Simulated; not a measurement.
# LiTaO3: the cost of one run

Program: the Python package of the program. Level of theory: DFT PBE, plane waves, PAW. These are calculated values, not measurements.

## (1) The structure

The structure is trigonal, space group R3c (No. 161). Conventional cell: a = 5.154 Å, b = 5.154 Å, c = 13.783 Å, α = 90.00°, β = 90.00°, γ = 120.00°. Li (site symmetry 3) has 6 O at 2.04 to 2.31 Å in its first shell of neighbours. Ta (site symmetry 3) has 6 O at 1.91 to 2.07 Å in its first shell of neighbours. Around O (site symmetry 1) lie 2 Ta at 1.91 to 2.07 Å and 2 Li at 2.04 to 2.31 Å.

No structure file is read: the coordinates are typed or built in the script.

## (2) The code

litao3.py reads:

```python
"""Geometry optimisation of LiTaO3 from a disturbed start."""

from pathlib import Path
import json

import dft as az
from ase import Atoms
from ase.neighborlist import neighbor_list
import numpy as np
from pymatgen.core import Structure

XC = "pbe"
MESH = (4, 4, 4)
FILLING = "fixed"
SCF_TOL = 1e-09
FORCE_TOL = 0.02

atoms = Atoms(
    ["Li", "Li", "Ta", "Ta", "O", "O", "O", "O", "O", "O"],
    scaled_positions=[
        (0.2808, 0.2808, 0.2808),
        (0.7808, 0.7808, 0.7808),
        (0.0009, 0.0009, 0.0009),
        (0.5009, 0.5009, 0.5009),
        (0.11927, 0.3637, 0.72643),
        (0.72643, 0.11927, 0.3637),
        (0.3637, 0.72643, 0.11927),
        (0.22643, 0.8637, 0.61927),
        (0.8637, 0.61927, 0.22643),
        (0.61927, 0.22643, 0.8637),
    ],
    cell=[
        (2.577, 1.48783164, 4.59433333),
        (-2.577, 1.48783164, 4.59433333),
        (0.0, -2.97566329, 4.59433333),
    ],
    pbc=True,
)
# break the symmetry with a seeded rattle
atoms.rattle(stdev=0.025, seed=52)
system = az.Crystal.from_ase(atoms)

model = (
    system.calculation()
    .functional(XC)
    .pseudopotentials("paw")
    .basis(18 * az.Ha)
    .kpoints(*MESH)
    .occupations(FILLING)
    .scf(tolerance=SCF_TOL)
    .relax(force_tolerance=FORCE_TOL)
    .density()
    .potential()
    .electron_localization_function()
    .output_files(volumetric_format="npy")
)
result = model.run(events_out="litao3.ndjson")
with open("litao3.ndjson") as stream:
    events = [json.loads(line) for line in stream]
steps = [e["data"] for e in events if e["event"] == "relax_step"]
summary = result.report
print("step   energy (eV)     max comp. (eV/A)  SCF")
for s in steps:
    print(f"{s['step']:4d} {s['lagrangian_ev']:15.5f} {s['allowed_force_max_ev_ang']:12.4f} {s['n_scf']:5d}")

first, last = steps[0], steps[-1]
symbols = [site.symbol for site in result.lattice.sites]
print(f"energy gained {first['lagrangian_ev'] - last['lagrangian_ev']:.4f} eV in {len(steps) - 1} steps")

print("atom   start x y z (A)              end x y z (A)")
for symbol, a, b in zip(symbols, first["positions_ang"], last["positions_ang"]):
    print(f"{symbol:3s}", " ".join(f"{v:8.4f}" for v in a), "  ", " ".join(f"{v:8.4f}" for v in b))

final = Atoms(symbols, positions=last["positions_ang"], cell=result.lattice.cell_ang, pbc=True)
i, j, d = neighbor_list("ijd", final, 4.5)
print("neighbours within 1.1 times the shortest distance of each atom (A)")
for atom in range(len(final)):
    near = [m for m in np.argsort(d) if i[m] == atom]
    shell = [m for m in near if d[m] < 1.1 * d[near[0]]]
    print(f"{symbols[atom]}{atom} ({len(shell)}):", ", ".join(f"{symbols[j[m]]} {d[m]:.3f}" for m in shell))

print("relaxed fractional positions")
for site in result.lattice.sites:
    print(f"  {site.symbol:2s}", " ".join(f"{v % 1:8.5f}" for v in np.round(site.position_frac, 5)))

moved = np.linalg.norm(np.array(last["positions_ang"]) - np.array(first["positions_ang"]), axis=1)
print("displacement by atom (A):", " ".join(f"{s}:{d:.3f}" for s, d in zip(symbols, moved)))

print(f"free energy      {summary['free_energy_ev']:.5f} eV")
print(f"per atom         {summary['free_energy_ev'] / len(result.lattice.sites):.5f} eV")
print(f"SCF iterations   {summary['n_iterations']}  (converged: {summary['converged']})")

final = Structure(result.lattice.cell_ang, [s.symbol for s in result.lattice.sites], [s.position_frac for s in result.lattice.sites])
distances = np.array([n.nn_distance for shell in final.get_all_neighbors(6.0) for n in shell])
values, counts = np.unique(distances.round(2), return_counts=True)
print("distance (A)  neighbours per atom")
for value, count in list(zip(values, counts))[:14]:
    print(f"{value:10.2f} {count / len(final):10.2f}")

folder = Path(result.write_results("fields"))
print("densities in e/A^3, potentials in eV, ELF without unit")
for name in sorted(p.name for p in folder.glob("*.npy")):
    field = np.load(folder / name)
    print(f"{name:16s} {str(field.shape):16s} min {field.min():10.4f}  mean {field.mean():10.4f}  max {field.max():10.4f}")
```

## (3) What the engine is handed

The package turns the script's settings into the engine's input:

```yaml
crystal:
  lattice:
    - [2.577, 1.48783164, 4.59433333]
    - [-2.577, 1.48783164, 4.59433333]
    - [0.0, -2.97566329, 4.59433333]
  atoms:
    - { symbol: Li, position: [0.2802027205536185, 0.27516317999663203, 0.28834234163053735] }
    - { symbol: Li, position: [0.7776642578018627, 0.7854636120102251, 0.781418218655227] }
    - { symbol: Ta, position: [0.00812616709644348, -0.0042829545959584495, -0.003621161113653201] }
    - { symbol: Ta, position: [0.5094963833987014, 0.4952764665723733, 0.505906032919263] }
    - { symbol: O, position: [0.1235084424511538, 0.36583539120369385, 0.7253511242494103] }
    - { symbol: O, position: [0.7220706015711854, 0.1183704542233391, 0.36769337584168843] }
    - { symbol: O, position: [0.35615883807226084, 0.727110619705219, 0.13052765227345572] }
    - { symbol: O, position: [0.23302923490953073, 0.8582717279535799, 0.6151453059116273] }
    - { symbol: O, position: [0.8676697183315895, 0.6279365506099273, 0.22165961656599545] }
    - { symbol: O, position: [0.6234185937484239, 0.23007590345750648, 0.8539139176290943] }
basis:
  ecutwfc: 489.804952427784
kpoints:
  mp_grid:
    grid: [4, 4, 4]
hamiltonian:
  xc: pbe
  pseudopotentials:
    kind: paw
scf:
  convergence:
    dr2_threshold: 1.0e-09
  occupations:
    method: fixed
relax:
  f_tol: 0.02
output:
  write_density: true
  write_potential: true
  volumetric_format: npy
  elf: true
```

## (4) Launch

Launch:

```
> python litao3.py
```

Q: Estimate wall time and peak memory on 1 thread of Intel Xeon 6975P-C (Granite Rapids), shared host.

About 51 s, with a peak of 0.63 GiB.
